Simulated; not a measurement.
Computed bands of a relaxed LaSi2 slab cut along (1 1 0).

Miller indices refer to the conventional cell of I4_1/amd (No. 141), a = 4.331 Å, b = 4.331 Å, c = 13.911 Å, α = 90.00°, β = 90.00°, γ = 90.00°.

The slab has 7 planes, was cut to end in LaSi2 at the top (+c) and LaSi2 at the bottom, and its atoms stand where a relaxation without spin-orbit coupling left them. Listed are levels within 1.2 eV of the Fermi level, the 22 nearest at most. Weights are Löwdin projections on the datasets' atomic orbitals, as shares of the full norm: they are low for levels that spill into the vacuum or into shells that a dataset lacks. Two planes next to each face count as outer, 4 of 7 in all, so a level spread evenly over the slab has a weight near 0.57.

```
CELL_PARAMETERS angstrom
6.12528 0.00000 0.00000
-3.06264 6.95535 0.00000
0.00000 0.00000 24.18792
ATOMIC_POSITIONS crystal
La 0.50000 0.00000 0.31601
Si 0.06542 0.16533 0.31252
Si 0.93458 0.83467 0.31252
La 0.00000 0.50000 0.37621
Si 0.58292 0.67031 0.36875
Si 0.41708 0.32969 0.36875
La 0.00000 0.00000 0.43837
Si 0.57822 0.16976 0.43574
Si 0.42178 0.83024 0.43574
La 0.50000 0.50000 0.50003
Si 0.08505 0.66976 0.50002
Si 0.91495 0.33024 0.50002
La 0.50000 0.00000 0.56165
Si 0.09194 0.16981 0.56422
Si 0.90806 0.83019 0.56422
La 0.00000 0.50000 0.62379
Si 0.58692 0.67029 0.63119
Si 0.41308 0.32971 0.63119
La 0.00000 0.00000 0.68388
Si 0.59958 0.16533 0.68758
Si 0.40042 0.83467 0.68758
```

Computed with DFT PBE, scalar-relativistic, plane waves, PAW.

Settings: cutoff 420 eV, Γ-centred mesh 6×5×1 on the computed 21-atom cell, Gaussian smearing of 0.10 eV; no spin polarisation. A dipole correction removes the field between periodic images along c.

Command
```bash
dft run input.yaml --threads 4 --pin off --max-ram 10240MiB --backend cpu --events-out ev --progress --plain --runs-dir out
```

8.4 min on 4 threads of Arm Neoverse V2, with other jobs on the host, peak memory 6.6 GiB

Levels at k1 (0.500, 0.000), in eV from the Fermi level, with weights (averaged over levels within 1.5 meV, which needn't be degenerate by symmetry):
```tsv
level	outer two planes of both faces	f orbitals
-1.180	0.72	0.04
-0.891	0.60	0.04
-0.736	0.70	0.06
-0.592	0.66	0.09
-0.463	0.58	0.05
-0.051	0.51	0.12
0.084	0.54	0.11
0.160	0.57	0.11
0.407	0.68	0.14
0.556	0.70	0.14
0.822	0.54	0.25
0.909	0.68	0.24
0.987	0.60	0.18
1.093	0.46	0.28
```

Levels at Γ (0.000, 0.000), in eV from the Fermi level, with weights (averaged over levels within 1.5 meV, which needn't be degenerate by symmetry):
```csv
level,outer two planes of both faces,f orbitals
-0.883,0.62,0.05
-0.826,0.63,0.05
-0.377,0.41,0.03
-0.055,0.29,0.14
-0.015,0.51,0.11
0.058,0.68,0.11
0.126,0.55,0.17
0.207,0.72,0.14
0.364,0.57,0.13
0.377,0.63,0.17
0.572,0.57,0.15
0.676,0.66,0.23
0.731,0.38,0.18
1.179,0.75,0.36
```

Levels at k2 (0.000, 0.500), in eV from the Fermi level, with weights (averaged over levels within 1.5 meV, which needn't be degenerate by symmetry):
```csv
level,outer two planes of both faces,f orbitals
-1.042,0.86,0.02
-0.963,0.65,0.02
-0.647,0.80,0.05
-0.358,0.72,0.07
0.048,0.83,0.10
0.618,0.59,0.24
0.639,0.42,0.25
0.888,0.44,0.29
0.974,0.43,0.31
1.187,0.69,0.39
1.189,0.39,0.44
```

Bands cross the Fermi level. With 7 planes the outer ones are most of the slab, so weights don't single out surface states. The work function of the top face is 3.50 eV. In a slab this thin the states of the two faces can couple and split. Spin-orbit coupling is left out, which matters for the bands of heavy elements. Empty f levels come out too low without a Hubbard U and can form the conduction band's edge or flat bands above it.
